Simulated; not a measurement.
The calculation used an electronic-structure code, DFT PBE, scalar-relativistic, plane waves, PAW. Settings: cutoff 420 eV, Γ-centred meshes spaced at most about 0.3 Å⁻¹, and about 0.25 Å⁻¹ or finer for metals (2π included), Gaussian smearing. No spin polarisation.

All energies are static (0 K, no zero-point motion).

Compare these two cells of Ge3Te2O, each relaxed at this level.

A.

```cif
data_structure
_symmetry_space_group_name_H-M 'Imm2'
_symmetry_Int_Tables_number 44
_cell_length_a 4.1143
_cell_length_b 4.2267
_cell_length_c 16.9760
_cell_angle_alpha 90.000
_cell_angle_beta 90.000
_cell_angle_gamma 90.000
_cell_volume 295.21
loop_
_atom_site_label
_atom_site_type_symbol
_atom_site_symmetry_multiplicity
_atom_site_Wyckoff_symbol
_atom_site_fract_x
_atom_site_fract_y
_atom_site_fract_z
_atom_site_occupancy
Ge1 Ge 2 a 0.00000 0.00000 0.37156 1
Ge2 Ge 2 b 0.50000 0.00000 0.22992 1
Ge3 Ge 2 a 0.50000 0.50000 0.02778 1
Te1 Te 2 b 0.00000 0.50000 0.25255 1
Te2 Te 2 a 0.00000 0.00000 0.02666 1
O1 O 2 b 0.50000 0.00000 0.34153 1
```

B.

```cif
data_structure
_symmetry_space_group_name_H-M 'R-3m:H'
_symmetry_Int_Tables_number 166
_cell_length_a 4.5155
_cell_length_b 4.5155
_cell_length_c 29.6455
_cell_angle_alpha 90.000
_cell_angle_beta 90.000
_cell_angle_gamma 120.000
_cell_volume 523.47
loop_
_atom_site_label
_atom_site_type_symbol
_atom_site_symmetry_multiplicity
_atom_site_Wyckoff_symbol
_atom_site_fract_x
_atom_site_fract_y
_atom_site_fract_z
_atom_site_occupancy
Ge1 Ge 3 a 0.00000 0.00000 0.00000 1
Ge2 Ge 6 c 0.33333 0.66667 0.10522 1
Te1 Te 6 c 0.66667 0.33333 0.05526 1
O1 O 3 b 0.33333 0.66667 0.16667 1
```

Task: Which would you expect to be lower, and how large is the difference?

Result: B is lower, by 37 meV/atom. A has space group Imm2 (No. 44), 24.6 Å³/atom and no gap on its mesh; B has space group R-3m (No. 166), 29.1 Å³/atom and no gap. Counting Ge or Te atoms around O (for each partner element, those within 1.25 times its shortest distance or 1.15 times the sum of covalent radii, where it is the nearest in units of that sum or under 1.3), A has O 3 and B has O 2. Both come from invented guesses. The lowest form computed isn't among them: it has space group P4/nmm (No. 129), 26.6 Å³/atom and lies 45 meV/atom below the best shown.

Weakly bound directions are ill-defined at this level, which has no dispersion term (Imm2), and this can change margins and order among such cells. Spin–orbit coupling, which can matter for Te, is left out. The zero gap of Imm2, R-3m may come from the functional, which often closes small gaps. Cells relaxed within their symmetry can be saddle points. Some types were kept out of the candidates beforehand, so the set may lack a known form.
